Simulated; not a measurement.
**ThAs: single point, PBE (computed with an electronic-structure code, plane waves, PAW)**

Run with:

```bash
dft run input.yaml --threads 4 --pin off --max-ram 8192MiB --backend cpu --events-out ev --progress --plain --runs-dir out
```

The input:

```yaml
crystal:
  lattice:
    - [0.0, 2.9860014484, 2.9860014484]
    - [2.9860014484, 0.0, 2.9860014484]
    - [2.9860014484, 2.9860014484, 0.0]
  atoms:
    - { symbol: Th, position: [0.5, 0.5, 0.5] }
    - { symbol: As, position: [0.0, 0.0, 0.0] }
basis:
  ecutwfc: 420
  ecutrho_ratio: 4
kpoints:
  mp_grid: { grid: [8, 8, 8] }
hamiltonian:
  xc: pbe
scf:
  occupations: { method: gaussian, width: 0.05 }
output:
  forces: true
  stress: true
  eigenvalues: true
```

Question: What does this run give?

Answer: gap on the mesh zero (metallic on this mesh); pressure 2.1 GPa.

Output (shortened):

```
Engine: dft, x86_64-unknown-linux-gnu
Crystal: 2 atoms, lattice volume = 53.248 Å³
Basis set: ecut = 420 eV, 1037 PW (Γ), exchange–correlation on 60×60×60 points (8 copies of the dense FFT grid, shifted against one another)
Bands: 18, of which v1, the nominal top of the filled ones, is band 14 counted from 1 (13 counted from 0)
Symmetry: 48 space group operations
Space group: Fm-3m (ITA 225), of the structure as read, at distance tolerance 3.8e-5 Å
k-points: 29 of 512
Initial wavefunctions: pseudopotential atomic-orbital guess
Functional: x = pbe(κ = 0.804, μ = 0.2195149727645171), c = pbe(β = 0.06672455060314922)
[…]
iter 5 did not close the SCF: its close was put off for the readings that it lacked (scf_convergence_deferred on its scf_iter line)
SCF iter   5: F=-18092.582259 eV  HF=-18092.582259 eV  |F-HF|=9.75e-8  |Δ(HF+E_count)|=   1.08e-7  Δρ=1.28e-5  dr2=6.54e-8  ethr=1.82e-9  ⟨swp⟩=3.0  Hψ=907  notcnv=0
SCF iter   6: F=-18092.582259 eV  HF=-18092.582259 eV  |F-HF|=5.37e-9  |Δ(HF+E_count)|=   3.49e-8  Δρ=6.57e-6  dr2=1.37e-8  ethr=2.42e-10  ⟨swp⟩=3.7  Hψ=2129  notcnv=0
SCF 1 converged in 6 iterations: F = -18092.582259 eV  dr2 = 1.37e-8
  greatest PAW one-centre occupation: 0.999 electrons in one spin orbital (limit 2), on the As atom at site 1 (counted from 0), in its partial waves of l = 2
SCF converged after 6 iterations
Free energy (F): -18092.582259 eV
Harris-Foulkes:  -18092.582259 eV  (|F-HF|=5.37e-9)
Internal energy: -18092.580275 eV  (E = F + TS)
E sigma→0 (E₀):  -18092.581267 eV
Entropy (-TS):   -0.001984 eV (-0.992 meV/atom)
Fermi energy:    13.904585 eV
--- Forces (eV/Å), atoms counted from 1 ---
  atom   1  Th     0.00000000    -0.00000000     0.00000000
  atom   2  As    -0.00000000     0.00000000    -0.00000000
--- Stress (GPa, compression-positive) ---
        2.051699       0.000000       0.000000
       -0.000000       2.051699       0.000000
       -0.000000       0.000000       2.051699
  P = ⅓ Tr σ = 2.0517 GPa (20.517 kbar)
```

Time: 0.58 s on 4 threads of Intel(R) Xeon(R) 6975P-C (Granite Rapids), with other jobs on the host, peak memory 0.41 GiB.

Caveats: spin–orbit coupling is left out; the cell was built from a structure type's sites at the measured volume.
